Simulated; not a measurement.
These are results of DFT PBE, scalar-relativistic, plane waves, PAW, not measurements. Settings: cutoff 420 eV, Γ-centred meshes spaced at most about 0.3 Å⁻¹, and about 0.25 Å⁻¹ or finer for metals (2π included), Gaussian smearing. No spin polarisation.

These are static total energies at zero pressure.

Two forms of IrRu₅ were relaxed alike.

A.

```cif
data_structure
_symmetry_space_group_name_H-M 'P-6m2'
_symmetry_Int_Tables_number 187
_cell_length_a 2.7261
_cell_length_b 2.7261
_cell_length_c 12.9440
_cell_angle_alpha 90.000
_cell_angle_beta 90.000
_cell_angle_gamma 120.000
_cell_volume 83.31
loop_
_atom_site_label
_atom_site_type_symbol
_atom_site_symmetry_multiplicity
_atom_site_Wyckoff_symbol
_atom_site_fract_x
_atom_site_fract_y
_atom_site_fract_z
_atom_site_occupancy
Ru1 Ru 2 h 0.33333 0.66667 0.83003 1
Ru2 Ru 1 d 0.33333 0.66667 0.50000 1
Ru3 Ru 2 i 0.66667 0.33333 0.33383 1
Ir1 Ir 1 e 0.66667 0.33333 0.00000 1
```

B.

```cif
data_structure
_symmetry_space_group_name_H-M 'Pmmm'
_symmetry_Int_Tables_number 47
_cell_length_a 2.6986
_cell_length_b 3.8220
_cell_length_c 8.1020
_cell_angle_alpha 90.000
_cell_angle_beta 90.000
_cell_angle_gamma 90.000
_cell_volume 83.56
loop_
_atom_site_label
_atom_site_type_symbol
_atom_site_symmetry_multiplicity
_atom_site_Wyckoff_symbol
_atom_site_fract_x
_atom_site_fract_y
_atom_site_fract_z
_atom_site_occupancy
Ru1 Ru 2 t 0.50000 0.50000 0.16931 1
Ru2 Ru 2 q 0.00000 0.00000 0.33483 1
Ru3 Ru 1 h 0.50000 0.50000 0.50000 1
Ir1 Ir 1 a 0.00000 0.00000 0.00000 1
```

Question: Which form is favoured at zero pressure, and by what margin per atom?

Answer: A is lower, by 76 meV/atom. A has Ru and Ir ordered on hcp sites, space group P-6m2 (No. 187), 13.9 Å³/atom and no gap on its mesh; B has Ru and Ir ordered on fcc sites, space group Pmmm (No. 47), 13.9 Å³/atom and no gap. In A, Ru on a site of symmetry 3m is surrounded by 9 Ru at 2.64–2.73 Å and 3 Ir at 2.71 Å; around Ru on a site of symmetry -6m2 lie 12 Ru at 2.67–2.73 Å; Ir has 6 Ru at 2.71 Å and 6 Ir at 2.73 Å; 1 more site not described. In B, Ru on a site of symmetry mm2 has 8 Ru at 2.68–2.74 Å and 4 Ir at 2.71 Å; around Ru on a second site of symmetry mm2 lie 11 Ru at 2.68–2.70 Å and 1 Ir at 2.71 Å; around Ir lie 2 Ir at 2.70 Å and 10 Ru at 2.71 Å; 1 more site not described. Both come from invented guesses. Shaken at random and relaxed again, B came back. Checks on B: no imaginary mode on a 4×2×1 q mesh.

Spin–orbit coupling, which can matter for Ir, is left out. Cells without such a test can be saddle points.
